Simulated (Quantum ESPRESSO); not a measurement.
**SrO (Fm-3m): zone-centre phonons**

Which modes does SrO (Fm-3m) have at the zone centre?

Program: Quantum ESPRESSO 7.5. Level of theory: DFT PBE, scalar-relativistic, plane waves, GBRV ultrasoft pseudopotentials. Results are calculated unless marked as measured.

The database entry behind the starting cell differs from later determinations by our own check (about 0.5 % short), so it need not match the best structure at ambient conditions.

## Step 1: Starting point

Symmetry: Fm-3m, No. 225, cubic system. The conventional cell has a = 5.133 Å, b = 5.133 Å, c = 5.133 Å, α = 90.00°, β = 90.00°, γ = 90.00°. Nearest to Sr lie 6 O at 2.57 Å. O has 6 Sr at 2.57 Å nearest. Farther neighbours and most contacts between anions are not listed.

As a file:

```
CELL_PARAMETERS angstrom
-2.56630 0.00000 2.56630
0.00000 2.56630 2.56630
-2.56630 2.56630 0.00000
ATOMIC_POSITIONS crystal
Sr 0.50000 0.50000 0.50000
O 0.00000 0.00000 0.00000
```

## Step 2: A first look

Before anything dear is run, a loose run with smearing shows whether this is a metal and how far the cell is from rest.

Contents of probe.in:

```
&CONTROL
  calculation = 'scf'
  prefix      = 'x'
  outdir      = './tmp'
  pseudo_dir  = './pseudo'
  tprnfor     = .true.
  tstress     = .true.
  verbosity   = 'high'
/
&SYSTEM
  ibrav       = 2
  celldm(1)   = 9.69920831
  nat         = 2
  ntyp        = 2
  ecutwfc     = 55.0
  ecutrho     = 440.0
  occupations = 'smearing'
  smearing    = 'gaussian'
  degauss     = 0.01
/
&ELECTRONS
  conv_thr         = 1.0d-07
  mixing_beta      = 0.7
  electron_maxstep = 100
/
ATOMIC_SPECIES
 Sr     87.6200  Sr.upf
 O      15.9990  O.upf
ATOMIC_POSITIONS crystal
 Sr     0.500000000   0.500000000   0.500000000
 O      0.000000000   0.000000000   0.000000000
K_POINTS automatic
 6 6 6 0 0 0
```

Run with:

```console
OMP_NUM_THREADS=1 mpirun -n 4 pw.x -nk 4 -in probe.in > probe.out
```

Output:

```text
[banners, grids, parts of the stress and lines that vanish by symmetry left out]
Program PWSCF v.7.5
     bravais-lattice index     =            2
     lattice parameter (alat)  =       9.6992  a.u.
[...]
kinetic-energy cutoff     =      55.0000  Ry
     charge density cutoff     =     440.0000  Ry
     scf convergence threshold =      1.0E-07
[...]
Exchange-correlation= SLA  PW   PBE  PBE
                           (   1   4   3   4   0   0   0)
[...]
48 Sym. Ops., with inversion, found
[...]
(     0          1          0      )
                  (     0          0          1      )
[...]
(  0.0000000  1.0000000  0.0000000 )
                  (  0.0000000  0.0000000  1.0000000 )
[...]
(     1          0         -1      )
                  (     0          0         -1      )
[...]
(  0.0000000 -1.0000000  0.0000000 )
[...]
(     0          1         -1      )
                  (     0          1          0      )
[...]
( -1.0000000  0.0000000  0.0000000 )
                  (  0.0000000  1.0000000  0.0000000 )
[...]
number of k points=    16  Gaussian smearing, width (Ry)=  0.0100
[...]
End of self-consistent calculation
[...]
the Fermi energy is     9.0506 ev
!    total energy              =    -102.70004054 Ry
[...]
convergence has been achieved in  12 iterations
[...]
atom    1 type  1   force =     0.00000000    0.00000000   -0.00000000
     atom    2 type  2   force =    -0.00000000   -0.00000000    0.00000000
[...]
Total force =     0.000000     Total SCF correction =     0.000000
[...]
total   stress  (Ry/bohr**3)                   (kbar)     P=       33.24
[...]
XML data file, charge density, pseudopotentials, collected wavefunctions

   JOB DONE.
```

It took 4.9 s on 4 MPI ranks of Arm Neoverse V1, shared host.

Read from the output:

```
volume per atom   : 16.90 Å³
pressure          : 3.324 GPa
gap on the k-mesh : 3.320 eV
```

A gap of 3.3 eV opens on this mesh, so the crystal is taken as an insulator; the start stands at 3.3 GPa.

## Step 3: Relaxation

The relaxation runs at a cutoff a fifth above that of the response, since stress converges more slowly with the basis than frequencies do. Forces and stress are brought to rest with tight thresholds.

Contents of relax.in:

```
&CONTROL
  calculation   = 'vc-relax'
  prefix        = 'x'
  outdir        = './tmp'
  pseudo_dir    = './pseudo'
  tprnfor       = .true.
  tstress       = .true.
  forc_conv_thr = 2.0d-05
  etot_conv_thr = 1.0d-07
  nstep         = 40
/
&SYSTEM
  ibrav       = 2
  celldm(1)   = 9.69920831
  nat         = 2
  ntyp        = 2
  ecutwfc     = 66
  ecutrho     = 528.0
  occupations = 'fixed'
  nbnd        = 10
/
&ELECTRONS
  conv_thr         = 1.0d-11
  mixing_beta      = 0.7
  electron_maxstep = 100
/
&IONS
/
&CELL
  press_conv_thr = 0.2
/
ATOMIC_SPECIES
 Sr     87.6200  Sr.upf
 O      15.9990  O.upf
ATOMIC_POSITIONS crystal
 Sr     0.500000000   0.500000000   0.500000000
 O      0.000000000   0.000000000   0.000000000
K_POINTS automatic
 8 8 8 0 0 0
```

Run with:

```console
OMP_NUM_THREADS=1 mpirun -n 4 pw.x -nk 4 -in relax.in > relax.out
```

Output:

```text
[banners, grids, parts of the stress and lines that vanish by symmetry left out]
[banner, memory and clock lines left out]
Program PWSCF v.7.5

[...]
kinetic-energy cutoff     =      66.0000  Ry
     charge density cutoff     =     528.0000  Ry
     scf convergence threshold =      1.0E-11
[...]
energy convergence thresh.=      1.0E-07
     force convergence thresh. =      2.0E-05
     press convergence thresh. =      2.0E-01
     Exchange-correlation= SLA  PW   PBE  PBE
                           (   1   4   3   4   0   0   0)
[...]
48 Sym. Ops., with inversion, found
[...]
number of k points=    29
[...]
End of self-consistent calculation
[...]
highest occupied, lowest unoccupied level (ev):     8.1128   11.4326
!    total energy              =    -102.70022961 Ry
[...]
convergence has been achieved in  22 iterations
[...]
atom    1 type  1   force =     0.00000000    0.00000000    0.00000000
     atom    2 type  2   force =     0.00000000    0.00000000    0.00000000
     Total force =     0.000000     Total SCF correction =     0.000000
[...]
total   stress  (Ry/bohr**3)                   (kbar)     P=       33.97
[...]
number of bfgs steps    =   0
[...]
CELL_PARAMETERS (alat=  9.69920831)
[...]
ATOMIC_POSITIONS (crystal)
Sr               0.5000000000        0.5000000000        0.5000000000
O               -0.0000000000        0.0000000000       -0.0000000000
[...]
New effective cutoffs (rho, wfc):  521.05   65.23
[...]
End of self-consistent calculation
[...]
highest occupied, lowest unoccupied level (ev):     7.9221   11.2498
!    total energy              =    -102.70091994 Ry
[...]
convergence has been achieved in   7 iterations
[...]
atom    1 type  1   force =    -0.00000000    0.00000000   -0.00000000
     atom    2 type  2   force =     0.00000000    0.00000000   -0.00000000
     Total force =     0.000000     Total SCF correction =     0.000000
[...]
total   stress  (Ry/bohr**3)                   (kbar)     P=       17.39
[...]
number of bfgs steps    =   1
[...]
CELL_PARAMETERS (alat=  9.69920831)
[...]
ATOMIC_POSITIONS (crystal)
Sr               0.5000000000        0.5000000000        0.5000000000
O               -0.0000000000        0.0000000000        0.0000000000
[...]
New effective cutoffs (rho, wfc):  514.68   64.44
[...]
End of self-consistent calculation
[...]
highest occupied, lowest unoccupied level (ev):     7.7226   11.0570
!    total energy              =    -102.70118607 Ry
[...]
convergence has been achieved in   8 iterations
[...]
atom    1 type  1   force =     0.00000000    0.00000000    0.00000000
     atom    2 type  2   force =     0.00000000    0.00000000    0.00000000
     Total force =     0.000000     Total SCF correction =     0.000000
[...]
total   stress  (Ry/bohr**3)                   (kbar)     P=        1.01
[...]
number of bfgs steps    =   2
[...]
CELL_PARAMETERS (alat=  9.69920831)
[...]
ATOMIC_POSITIONS (crystal)
[...]
New effective cutoffs (rho, wfc):  514.29   64.39
[...]
End of self-consistent calculation
[...]
highest occupied, lowest unoccupied level (ev):     7.7103   11.0450
!    total energy              =    -102.70118704 Ry
[...]
convergence has been achieved in   7 iterations
[...]
atom    1 type  1   force =    -0.00000000   -0.00000000   -0.00000000
     atom    2 type  2   force =     0.00000000    0.00000000    0.00000000
     Total force =     0.000000     Total SCF correction =     0.000000
[...]
total   stress  (Ry/bohr**3)                   (kbar)     P=        0.03
[...]
number of bfgs steps    =   3
[...]
small trust_radius: resetting bfgs history
[...]
CELL_PARAMETERS (alat=  9.69920831)
[...]
ATOMIC_POSITIONS (crystal)
[...]
New effective cutoffs (rho, wfc):  514.28   64.39
[...]
End of self-consistent calculation
[...]
highest occupied, lowest unoccupied level (ev):     7.7101   11.0449
!    total energy              =    -102.70118704 Ry
[...]
convergence has been achieved in   3 iterations
[...]
atom    1 type  1   force =    -0.00000000    0.00000000   -0.00000000
     atom    2 type  2   force =    -0.00000000   -0.00000000    0.00000000
     Total force =     0.000000     Total SCF correction =     0.000000
[...]
total   stress  (Ry/bohr**3)                   (kbar)     P=        0.02
[...]
bfgs converged in   5 scf cycles and   4 bfgs steps
[...]
End of BFGS Geometry Optimization
     Final enthalpy           =    -102.7011870420 Ry
     File ./tmp/x.bfgs deleted, as requested
[...]
CELL_PARAMETERS (alat=  9.69920831)
[...]
ATOMIC_POSITIONS (crystal)
Sr               0.5000000000        0.5000000000        0.5000000000
O               -0.0000000000        0.0000000000        0.0000000000
[...]
Final scf calculation at the relaxed structure.
[...]
kinetic-energy cutoff     =      66.0000  Ry
     charge density cutoff     =     528.0000  Ry
     scf convergence threshold =      1.0E-13
[...]
press convergence thresh. =      2.0E-01
     Exchange-correlation= SLA  PW   PBE  PBE
                           (   1   4   3   4   0   0   0)
[...]
48 Sym. Ops., with inversion, found
[...]
number of k points=    29
[...]
End of self-consistent calculation
[...]
highest occupied, lowest unoccupied level (ev):     7.7101   11.0449
!    total energy              =    -102.70119137 Ry
[...]
convergence has been achieved in  22 iterations
[...]
atom    1 type  1   force =     0.00000000    0.00000000   -0.00000000
     atom    2 type  2   force =    -0.00000000   -0.00000000    0.00000000
     Total force =     0.000000     Total SCF correction =     0.000000
[...]
total   stress  (Ry/bohr**3)                   (kbar)     P=        0.06
[...]
XML data file, charge density, pseudopotentials, collected wavefunctions
```

Elapsed: 39 s, on 4 MPI ranks.

Relaxation path:

```tsv
step	energy less that of the first step (eV)	largest force (eV/Å)	pressure (GPa)	volume (Å³)
1	0.0000	0.0000	3.40	33.80
2	-0.0094	0.0000	1.74	34.39
3	-0.0130	0.0000	0.10	35.03
4	-0.0130	0.0000	0.00	35.07
5	-0.0130	0.0000	0.00	35.07
6	-0.0131	0.0000	0.01	35.07
```

```tsv
conventional cell, symmetrised	before	after	change
a (Å)	5.133	5.196	+1.2 %
b (Å)	5.133	5.196	+1.2 %
c (Å)	5.133	5.196	+1.2 %
volume (Å³/atom)	16.90	17.54	+3.8 %
```

The relaxed structure:

```
CELL_PARAMETERS angstrom
-2.59804 0.00000 2.59804
0.00000 2.59804 2.59804
-2.59804 2.59804 0.00000
ATOMIC_POSITIONS crystal
Sr 0.50000 0.50000 0.50000
O 0.00000 0.00000 0.00000
```

The last row of the table of steps is pw.x's closing run on a basis chosen anew for the final cell, so its energy can jump.

Read from the output:

| Quantity | Value |
| --- | --- |
| volume per atom | 17.54 Å³ |
| pressure | 0.006000 GPa |
| gap on the k-mesh | 3.335 eV |

The volume changes by +3.8 % from the cell with which this run began.

## Step 4: Self-consistent run for the response

Perturbation theory inherits every error of the wavefunctions, so the threshold is set near the limit of the arithmetic. With a gap, occupations are fixed, which also allows the response to an electric field.

Contents of scf.in:

```
&CONTROL
  calculation = 'scf'
  prefix      = 'x'
  outdir      = './tmp'
  pseudo_dir  = './pseudo'
  tprnfor     = .true.
  tstress     = .true.
/
&SYSTEM
  ibrav       = 2
  celldm(1)   = 9.81917462
  nat         = 2
  ntyp        = 2
  ecutwfc     = 55.0
  ecutrho     = 440.0
  occupations = 'fixed'
  nbnd        = 10
/
&ELECTRONS
  conv_thr         = 1.0d-12
  mixing_beta      = 0.7
  electron_maxstep = 100
/
ATOMIC_SPECIES
 Sr     87.6200  Sr.upf
 O      15.9990  O.upf
ATOMIC_POSITIONS crystal
 Sr     0.500000000   0.500000000   0.500000000
 O      0.000000000   0.000000000   0.000000000
K_POINTS automatic
 8 8 8 0 0 0
```

Run with:

```console
OMP_NUM_THREADS=1 mpirun -n 4 pw.x -nk 4 -in scf.in > scf.out
```

Output:

```text
[banners, grids, parts of the stress and lines that vanish by symmetry left out]
[banner, memory and clock lines left out]
Program PWSCF v.7.5

[...]
kinetic-energy cutoff     =      55.0000  Ry
     charge density cutoff     =     440.0000  Ry
     scf convergence threshold =      1.0E-12
[...]
Exchange-correlation= SLA  PW   PBE  PBE
                           (   1   4   3   4   0   0   0)
[...]
48 Sym. Ops., with inversion, found
[...]
number of k points=    29
[...]
End of self-consistent calculation
[...]
highest occupied, lowest unoccupied level (ev):     7.7101   11.0450
!    total energy              =    -102.70101057 Ry
[...]
convergence has been achieved in  16 iterations
[...]
atom    1 type  1   force =     0.00000000    0.00000000    0.00000000
     atom    2 type  2   force =     0.00000000    0.00000000    0.00000000
     Total force =     0.000000     Total SCF correction =     0.000000
[...]
total   stress  (Ry/bohr**3)                   (kbar)     P=       -0.80
[...]
XML data file, charge density, pseudopotentials, collected wavefunctions
```

Wall time 7.9 s (4 MPI ranks); 31 s of CPU time.

This step gave:

| Property | Result |
| --- | --- |
| pressure | -0.08 GPa |

The cell stands at -0.08 GPa, close enough for phonons.

[end of part 1 of 5]

[Host names and launcher messages were left out of these logs when they were recorded.]

[Logs are printed without paths, hosts, clocks, repeated set-up lines and the standing remarks that a program may print on its own settings, such as how far it seeks lower states.]

[Hosts, paths, dates, database ids (printed as entryN), source tags and the programs' standing remarks are cut or masked in the printed files.]
